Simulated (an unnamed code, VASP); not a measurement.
# Ga12Sb5As7 (generalised stacking fault on (111) (shuffle set) of a GaAs-GaSb solid solution) in two plane-wave programs

One calculation is typed for both programs; each brings its own data sets. How far apart do they land? Of the first pair: The structure shown is the start of the unnamed-code relaxation below; VASP solves that cell, so the two are compared at the walk's first step.

Method: plane waves, with VASP 6.6.1 beside it; revPBE, in the unnamed code.

### 1. Starting point

The cell holds 48 atoms: 24 Ga, 10 Sb and 14 As. Its edges and angles: a = 8.267 Å, b = 7.159 Å, c = 20.540 Å, α = 90.0°, β = 80.3°, γ = 90.0°. As first built, before any earlier steps moved the atoms or strained the cell (in the runner's words): zinc-blende GaAs (a = 5.8453 A), cell with z along [111], 2 x 1 x 2 periods; the third cell vector is tilted by 0.833 of 1/2[1-10] and lengthened by 0 A, so the cell holds one fault (shuffle set); displaced by a Gaussian of 0.01 A; 10 of 24 As sites given to Sb at random (lattice constant by Vegard's rule between GaAs and GaSb). The structure's axis is c.

### 2. The unnamed code: relaxation, revPBE

The unnamed code runs on its default PAW (the set named soft_2) files.

The two programs are compared at the cell with which this relaxation starts, whose forces are those of its first step.

Contents of input.yaml:

```yaml
crystal:
  lattice:
    - [8.2665, 0.0, 0.0]
    - [0.0, 7.159, 0.0]
    - [3.4444, 0.0, 20.24871]
  atoms:
    - { symbol: Ga, position: [0.36103, 0.49949, 0.93768] }
    - { symbol: Sb, position: [0.72318, 0.4992, 0.06321] }
    - { symbol: Ga, position: [0.70661, 0.83, 0.10396] }
    - { symbol: As, position: [0.65311, 0.83388, 0.2295] }
    - { symbol: Ga, position: [0.86029, 0.49954, 0.93758] }
    - { symbol: As, position: [0.225, 0.4992, 0.06177] }
    - { symbol: Ga, position: [0.20674, 0.82928, 0.10454] }
    - { symbol: As, position: [0.15464, 0.834, 0.22878] }
    - { symbol: Ga, position: [0.1089, 0.99956, 0.93837] }
    - { symbol: As, position: [0.47436, 0.99925, 0.06255] }
    - { symbol: Ga, position: [0.45787, 0.33332, 0.10376] }
    - { symbol: As, position: [0.40539, 0.3356, 0.22934] }
    - { symbol: Ga, position: [0.38596, 0.66593, 0.2709] }
    - { symbol: As, position: [0.3347, 0.66478, 0.39516] }
    - { symbol: Ga, position: [0.63911, 0.16793, 0.27045] }
    - { symbol: Sb, position: [0.58627, 0.16633, 0.39564] }
    - { symbol: Ga, position: [0.56543, 0.49978, 0.43723] }
    - { symbol: Sb, position: [0.51699, 0.49925, 0.56253] }
    - { symbol: Ga, position: [0.50164, 0.83457, 0.6035] }
    - { symbol: Sb, position: [0.44577, 0.83417, 0.7283] }
    - { symbol: Ga, position: [0.61127, 0.99944, 0.93813] }
    - { symbol: Sb, position: [0.97386, 0.00078, 0.06254] }
    - { symbol: Ga, position: [0.955, 0.33452, 0.10452] }
    - { symbol: As, position: [0.90447, 0.33382, 0.22945] }
    - { symbol: Ga, position: [0.88915, 0.6683, 0.26992] }
    - { symbol: Sb, position: [0.83488, 0.66748, 0.3962] }
    - { symbol: Ga, position: [0.13415, 0.16454, 0.27121] }
    - { symbol: As, position: [0.08709, 0.16734, 0.3957] }
    - { symbol: Ga, position: [0.06806, 0.5001, 0.43672] }
    - { symbol: As, position: [0.01613, 0.50078, 0.56304] }
    - { symbol: Ga, position: [0.99929, 0.8358, 0.60407] }
    - { symbol: As, position: [0.94638, 0.83168, 0.72965] }
    - { symbol: Ga, position: [0.31836, 0.99942, 0.43695] }
    - { symbol: As, position: [0.26507, 0.00019, 0.56227] }
    - { symbol: Ga, position: [0.24808, 0.33277, 0.604] }
    - { symbol: As, position: [0.19639, 0.33311, 0.72967] }
    - { symbol: Ga, position: [0.17694, 0.66692, 0.77153] }
    - { symbol: Sb, position: [0.12706, 0.66746, 0.89552] }
    - { symbol: Ga, position: [0.42978, 0.16802, 0.77052] }
    - { symbol: Sb, position: [0.3758, 0.16664, 0.89623] }
    - { symbol: Ga, position: [0.81696, 0.99782, 0.43705] }
    - { symbol: Sb, position: [0.76493, 0.0022, 0.56253] }
    - { symbol: Ga, position: [0.75036, 0.33333, 0.60397] }
    - { symbol: As, position: [0.69515, 0.33141, 0.72925] }
    - { symbol: Ga, position: [0.68076, 0.66722, 0.77169] }
    - { symbol: As, position: [0.62429, 0.66543, 0.89609] }
    - { symbol: Ga, position: [0.92855, 0.16662, 0.77061] }
    - { symbol: Sb, position: [0.87853, 0.16416, 0.8957] }
kpoints:
  mp_grid: { grid: [2, 2, 1] }
hamiltonian:
  xc: revpbe
scf:
  occupations: { method: fermi_dirac, width: 0.025 }
output:
  forces: true
relax:
  f_tol: 0.03
  max_steps: 86
```

Started as:

```bash
dft run input.yaml --threads 4 --pin off --max-ram 8192MiB --backend cpu --events-out ev --progress --plain --runs-dir out
```

Numbers of over 12 decimals in the logs are rounded to 6 here.

What it wrote:

```text
Engine: dft, aarch64-unknown-linux-gnu
Pseudopotentials: kind: paw
Pseudopotential: Ga, paw, valence charge 13, recommended cutoff 420 eV (normal), Ga.paw
Pseudopotential: Sb, paw, valence charge 15, recommended cutoff 420 eV (normal), Sb.paw
Pseudopotential: As, paw, valence charge 15, recommended cutoff 420 eV (normal), As.paw
Functional definition: revPBE
  parameter kappa = 1.245
  parameter beta = 0.066725
  exchange = pbe_x(kappa = kappa, mu = beta*pi^2/3)
  correlation = pbe_c(beta = beta)
Crystal: 48 atoms, lattice volume = 1198.316 Å³
Basis set: ecut = 420 eV, 23385 PW (Γ), exchange–correlation on 120×96×288 points (8 copies of the dense FFT grid, shifted against one another)
Bands: 404, of which v1, the nominal top of the filled ones, is band 336 counted from 1 (335 counted from 0)
Symmetry: 1 space group operations
Space group: P1 (ITA 1), of the structure as read, at distance tolerance 1.1e-4 Å
k-points: 4
Non-local potential: Ga, projectors of the file, l = 0: 2, l = 1: 2, l = 2: 3, l = 3: 1
Non-local potential: Sb, projectors of the file, l = 0: 2, l = 1: 2, l = 2: 2, l = 3: 2
Non-local potential: As, projectors of the file, l = 0: 2, l = 1: 2, l = 2: 3, l = 3: 1
PAW form: soft (Blöchl's): semilocal exchange-correlation on the pseudo side does not see the compensation charge
PAW frozen core: Ga, regenerated for the run's functional, and the local potential with it (the file was generated under x = pbe(κ = 0.804, μ = 0.219515), c = pbe(β = 0.066725))
PAW frozen core: Sb, regenerated for the run's functional, and the local potential with it (the file was generated under x = pbe(κ = 0.804, μ = 0.219515), c = pbe(β = 0.066725))
PAW frozen core: As, regenerated for the run's functional, and the local potential with it (the file was generated under x = pbe(κ = 0.804, μ = 0.219515), c = pbe(β = 0.066725))
PAW one-centre angular grid: Ga, 590 points (default); XC on 64 Gauss nodes
PAW one-centre angular grid: Sb, 590 points (default); XC on 64 Gauss nodes
PAW one-centre angular grid: As, 590 points (default); XC on 64 Gauss nodes
Initial density: superposition of atomic densities (neutral atoms: chi_scale 0, normalization atom), corrected by the library's trained network
Initial wavefunctions: pseudopotential atomic-orbital guess
Functional: x = revpbe(κ = 1.245, μ = 0.219515), c = pbe(β = 0.066725)
SCF iter   1: F=—  HF=-223847.143044 eV  |F-HF|=—  |Δ(HF+E_count)|=         —  Δρ=2.75e-3  dr2=6.65e-2  ethr=1.77e-3  ⟨swp⟩=6.0  Hψ=5897  notcnv=0  defer=2
preconditioner: auto → LDOS  [insulator: Δε(μ)=0.141 eV  Ē_g=14.176 eV  σ=0.025 eV  W_gap=0.89  n_scr=308 (ndim 8)  ℏωp=22.3 eV  f_vac=0.086  D(μ)=2.12/eV (n_scr^D=2)  ε∞_Penn≈3.5  β→1.0]
SCF iter   2: F=—  HF=-223847.148607 eV  |F-HF|=—  |Δ(HF+E_count)|=   5.56e-3  Δρ=2.49e-3  dr2=1.17e-1  ethr=9.90e-6  ⟨swp⟩=2.2  Hψ=3239  notcnv=0  defer=243
SCF iter   3: F=—  HF=-223847.100473 eV  |F-HF|=—  |Δ(HF+E_count)|=   4.81e-2  Δρ=4.92e-4  dr2=1.30e-2  ethr=9.90e-6  ⟨swp⟩=3.0  Hψ=2428  notcnv=0  defer=243
SCF iter   4: F=—  HF=-223847.097372 eV  |F-HF|=—  |Δ(HF+E_count)|=   3.10e-3  Δρ=1.63e-4  dr2=1.35e-3  ethr=1.94e-6  ⟨swp⟩=2.0  Hψ=2681  notcnv=0  defer=243
SCF iter   5: F=—  HF=-223847.097022 eV  |F-HF|=—  |Δ(HF+E_count)|=   3.51e-4  Δρ=4.66e-5  dr2=2.90e-5  ethr=2.00e-7  ⟨swp⟩=2.0  Hψ=2438  notcnv=0  defer=243
SCF iter   6: F=-223847.097026 eV  HF=-223847.097023 eV  |F-HF|=2.67e-6  |Δ(HF+E_count)|=   1.43e-6  Δρ=1.44e-5  dr2=2.67e-6  ethr=3.35e-9  ⟨swp⟩=4.0  Hψ=4675  notcnv=0
SCF 1 converged in 6 iterations: F = -223847.097026 eV  dr2 = 2.67e-6
  greatest PAW one-centre occupation: 0.999 electrons in one spin orbital (limit 2), on the As atom at site 45 (counted from 0), in its partial waves of l = 2
relax step   1: F+E_penalty+E_count = -223847.09702585 eV  Δ(F+E_penalty+E_count) = +0.000e0 eV  max|allowed force component| = 1.328e0 eV/Å  Δτ_max = 0.0000 Å  (6 SCF iters, dr2 threshold 2.25e-5 eV, accepted)
Initial density: handed on by an earlier stage of this run
Initial wavefunctions: those handed on with the density
iter 1 solved again at ethr=1.16e-4 eV; its pass at ethr=3.10e-3 eV (dr2=7.81e-1 eV) is discarded
SCF iter   1: F=—  HF=-223849.263065 eV  |F-HF|=—  |Δ(HF+E_count)|=         —  Δρ=1.32e-2  dr2=7.90e-1  ethr=1.16e-4  ⟨swp⟩=2.0  Hψ=5274  notcnv=0  defer=244
preconditioner: auto → LDOS  [metal: Δε(μ)=0.024 eV  Ē_g=14.203 eV  σ=0.025 eV  W_gap=0.24  n_scr=308 (ndim 8)  ℏωp=22.3 eV  f_vac=0.082  D(μ)=9.61/eV (n_scr^D=36)  β→1.0]
SCF iter   2: F=—  HF=-223849.328680 eV  |F-HF|=—  |Δ(HF+E_count)|=   6.56e-2  Δρ=4.00e-3  dr2=4.06e-1  ethr=1.16e-4  ⟨swp⟩=3.8  Hψ=2498  notcnv=0  defer=244
SCF iter   3: F=—  HF=-223849.229113 eV  |F-HF|=—  |Δ(HF+E_count)|=   9.96e-2  Δρ=1.50e-3  dr2=8.92e-2  ethr=6.04e-5  ⟨swp⟩=3.8  Hψ=2496  notcnv=0  defer=244
[...]
preconditioner: auto → LDOS  [insulator: Δε(μ)=0.062 eV  Ē_g=14.151 eV  σ=0.025 eV  W_gap=0.55  n_scr=308 (ndim 8)  ℏωp=22.3 eV  f_vac=0.082  D(μ)=7.42/eV (n_scr^D=20)  ε∞_Penn≈3.5  β→1.0]
SCF iter   2: F=—  HF=-223849.492031 eV  |F-HF|=—  |Δ(HF+E_count)|=   6.35e-5  Δρ=1.39e-4  dr2=3.55e-4  ethr=3.05e-7  ⟨swp⟩=2.0  Hψ=3201  notcnv=0  defer=240
[...]
relax step   5: F+E_penalty+E_count = -223849.49209230 eV  Δ(F+E_penalty+E_count) = -3.285e-3 eV  max|allowed force component| = 2.308e-2 eV/Å  Δτ_max = 0.0120 Å  (6 SCF iters, accepted)
SCF converged after 6 iterations
Free energy (F): -223849.492092 eV
Harris-Foulkes:  -223849.492092 eV  (|F-HF|=1.36e-8)
Internal energy: -223849.477467 eV  (E = F + TS)
E sigma→0 (E₀):  -223849.484780 eV
Entropy (-TS):   -0.014625 eV (-0.305 meV/atom)
Fermi energy:    8.249650 eV
--- Per-component energies (eV) ---
  E_band       = -6897.845890
  E_kinetic    = 6300.058472
  E_local      = -94508.936078  (includes V_loc(G=0)·N_el)
  E_nonlocal   = 4411.876088
  E_hartree    = 45951.674009
  E_xc         = -4154.514923
  E_vxc        = -3458.777047  (∫ρ·V_xc dr)
  E_paw        = -119400.815090  (= ΣΔE_a)
  E_vpaw       = -11545.413949  (= ΣTr[D̂ρ^β])
  E_aug_tail   = -0.002605  (compensation charges beyond the density's cutoff)
  E_ewald      = -62444.246964
  E_core_change = -4.570376  (= ΣΔE_core)
  E_smearing   = -0.014625  (= −TS)
  E_closure    = -0.000000  (closes the sum)
  Σ components = -223849.492092   (vs F -223849.492092, Δ=0.00e0)
--- Forces (eV/Å), atoms counted from 1 ---
  atom   1  Ga     0.01114391    -0.00639550    -0.00623451
  atom   2  Sb     0.00512176     0.00624609     0.00317261
  atom   3  Ga     0.00264031    -0.00731125     0.00356156
  atom   4  As    -0.00818519    -0.00099673    -0.00650839
  atom   5  Ga     0.00742611    -0.00458344    -0.00093623
  atom   6  As     0.00183917     0.01419156     0.00799547
  atom   7  Ga    -0.00006567    -0.01293114    -0.00767709
  atom   8  As    -0.00059119    -0.00515255     0.00291930
  atom   9  Ga     0.00379512    -0.00635329     0.00031846
  atom  10  As    -0.00452145     0.02041443    -0.01937788
  atom  11  Ga    -0.00021634    -0.01857543    -0.00535580
  atom  12  As    -0.00284421     0.00603867     0.00322983
  atom  13  Ga     0.00467564    -0.00403349    -0.00234819
  atom  14  As    -0.00048660    -0.01081547    -0.00989293
  atom  15  Ga     0.00222339     0.00196721     0.00509335
  atom  16  Sb     0.00179799     0.00144501    -0.00948455
  atom  17  Ga    -0.00289110     0.00380915     0.00861638
  atom  18  Sb     0.00225485     0.00277736    -0.00663615
  atom  19  Ga    -0.00468645    -0.00156992     0.00774876
  atom  20  Sb     0.00269613    -0.00140188    -0.01181084
  atom  21  Ga     0.00108964    -0.00405212     0.02307909
  atom  22  Sb     0.00212360     0.00092270     0.00236564
  atom  23  Ga    -0.00527294    -0.00034193    -0.00031369
  atom  24  As    -0.00567222    -0.00745980    -0.00379035
[...]
atom  41  Ga     0.00005595     0.00167628     0.00338218
  atom  42  Sb     0.00603413    -0.00062088    -0.00004094
  atom  43  Ga    -0.00493729    -0.00169946     0.00001042
  atom  44  As     0.00635512    -0.01221319     0.00026791
  atom  45  Ga     0.00299632     0.00797486     0.01953684
  atom  46  As    -0.00942892     0.00070861    -0.01440161
  atom  47  Ga    -0.00116062     0.01761505     0.00234085
  atom  48  Sb    -0.00495447     0.00077184    -0.00404101
  max |Σ_I F_I| component: 2.59e-5 eV/Å
--- Relaxed structure (5 steps of the walk, 5 accepted, 0 SCFs on fresh bases) ---
  F+E_penalty+E_count = -223849.49209230 eV   max|allowed force component| = 2.308e-2 eV/Å
  atoms:
    - { symbol: Ga, position: [0.332397, 0.507834, 0.945295] }
    - { symbol: Sb, position: [0.751924, 0.498040, 0.066925] }
    - { symbol: Ga, position: [0.721598, 0.840844, 0.110492] }
    - { symbol: As, position: [0.672329, 0.832289, 0.230982] }
    - { symbol: Ga, position: [0.810553, 0.503718, 0.938649] }
    - { symbol: As, position: [0.263076, 0.504241, 0.066821] }
    - { symbol: Ga, position: [0.248822, 0.824909, 0.110083] }
    - { symbol: As, position: [0.178907, 0.835611, 0.230987] }
    - { symbol: Ga, position: [0.074030, 1.001765, 0.938043] }
    - { symbol: As, position: [0.500927, 0.998570, 0.065794] }
    - { symbol: Ga, position: [0.475443, 0.322009, 0.108864] }
    - { symbol: As, position: [0.423538, 0.333468, 0.230197] }
    - { symbol: Ga, position: [0.405208, 0.665465, 0.271397] }
    - { symbol: As, position: [0.335780, 0.667860, 0.394374] }
    - { symbol: Ga, position: [0.661574, 0.166761, 0.263149] }
    - { symbol: Sb, position: [0.590003, 0.166864, 0.392319] }
    - { symbol: Ga, position: [0.563993, 0.511160, 0.433274] }
    - { symbol: Sb, position: [0.505017, 0.499039, 0.561725] }
    - { symbol: Ga, position: [0.480386, 0.845698, 0.599663] }
    - { symbol: Sb, position: [0.427432, 0.836337, 0.728307] }
    - { symbol: Ga, position: [0.570792, 0.980339, 0.943640] }
    - { symbol: Sb, position: [1.008067, -0.00233701, 0.066573] }
    - { symbol: Ga, position: [1.002831, 0.341661, 0.108557] }
    - { symbol: As, position: [0.930957, 0.334207, 0.229464] }
    - { symbol: Ga, position: [0.912653, 0.667152, 0.263947] }
    - { symbol: Sb, position: [0.848620, 0.670365, 0.393365] }
    - { symbol: Ga, position: [0.159683, 0.167435, 0.270799] }
    - { symbol: As, position: [0.102634, 0.170553, 0.393492] }
    - { symbol: Ga, position: [0.083380, 0.489914, 0.438398] }
    - { symbol: As, position: [0.016726, 0.497168, 0.561325] }
    - { symbol: Ga, position: [0.999181, 0.817227, 0.604901] }
    - { symbol: As, position: [0.927754, 0.826307, 0.727018] }
    - { symbol: Ga, position: [0.313162, 0.989272, 0.437907] }
    - { symbol: As, position: [0.249883, -0.00210089, 0.560618] }
    - { symbol: Ga, position: [0.230095, 0.319188, 0.604430] }
    - { symbol: As, position: [0.174017, 0.328143, 0.725889] }
    - { symbol: Ga, position: [0.150843, 0.654730, 0.765864] }
    - { symbol: Sb, position: [0.092938, 0.661020, 0.895071] }
    - { symbol: Ga, position: [0.413222, 0.186830, 0.766373] }
    - { symbol: Sb, position: [0.348622, 0.173354, 0.896315] }
    - { symbol: Ga, position: [0.841256, 1.016383, 0.433934] }
    - { symbol: Sb, position: [0.765822, 0.00595437, 0.562382] }
    - { symbol: Ga, position: [0.752758, 0.348986, 0.606930] }
    - { symbol: As, position: [0.685215, 0.339082, 0.728413] }
    - { symbol: Ga, position: [0.667439, 0.661352, 0.772636] }
    - { symbol: As, position: [0.590544, 0.667074, 0.896449] }
    - { symbol: Ga, position: [0.911944, 0.156448, 0.764018] }
    - { symbol: Sb, position: [0.835752, 0.164173, 0.893432] }
```

Wall time 3.4 min (4 threads of Arm Neoverse V1, shared host); peak memory 5.3 GiB.

(Continued in part 2 of 2.)

[Lines on the potential files, build, host, timing and source positions are cut from VASP's logs without a mark.]

[Logs are printed without paths, hosts, clocks, repeated set-up lines and the standing remarks that a program may print on its own settings, such as how far it seeks lower states.]

[Hosts, paths, dates, database ids (printed as entryN), source tags and the programs' standing remarks are cut or masked in the printed files.]

[VASP runs that did not converge can be left out without a line of their own.]
